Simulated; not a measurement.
Runs of the program on Sc2C. Symmetry: Fm-3m, No. 225, cubic system. Conventional cell: a = 5.642 Å, b = 5.642 Å, c = 5.642 Å, α = 90.00°, β = 90.00°, γ = 90.00°. Sc (site symmetry -43m) is surrounded by 4 C at 2.44 Å. C (site symmetry m-3m) is surrounded by 8 Sc at 2.44 Å. The cell was built by a generator and needn't be a form met in nature.

```csv
task,level,U,cell,cutoff (eV),hubbard projectors,double counting,gap on the mesh (eV),pressure (GPa),relaxed volume (Å³/atom)
density of states,r2SCAN,-,as given,500,-,-,none,(b),-
density of states,r2SCAN+U,Sc d U = 2 eV,as given,500,ortho-atomic (the default),fll (the default),none,1.6,-
relaxation of cell and atoms,PBEsol+D3(BJ),-,relaxed,420,-,-,none,0.0,13.98
relaxation of cell and atoms,PBEsol,-,relaxed,420,-,-,none,0.0,14.48
relaxation of cell and atoms,PBEsol+D4,-,relaxed,420,-,-,none,0.0,(a)
```

Alike in all rows: potentials or basis built-in PAW; no spin polarisation; k mesh 8 × 8 × 8; smearing fermi-dirac 0.05 eV.

Estimate the missing entries.

(a) 14.24; (b) -1.2.

Caveats: the PAW data sets come from PBE, with cores solved anew for the run's functional, which leaves a small shift of forces and pressure; the plane-wave basis is chosen anew once the cell has moved, so the energies of steps on either side of that aren't comparable (some runs); pairwise dispersion overbinds metals, which lowers pressure and volume (some runs); U without spin polarisation on a metal has little footing (some runs); the U is typed as a test and isn't derived for this compound (some runs).

A gap of «none» marks a metal or a gap under the smearing width.

Run times: 5 timed runs behind this (inputs of 3 atoms) needed 2.9 to 5 s of wall time each (median 3.7 s), on 2 threads of Arm Neoverse V2. For example: PBEsol cell relaxation, 3.7 s; PBEsol+D4 cell relaxation, 4.4 s; PBEsol+D3(BJ) cell relaxation, 5 s. Launch command: `dft run input.yaml --threads 2 --pin off --max-ram 5632MiB --backend cpu --events-out ev --progress --plain --runs-dir out`. The times give a sense of scale, and aren't a controlled comparison. The hosts were shared, and the program was a development build.
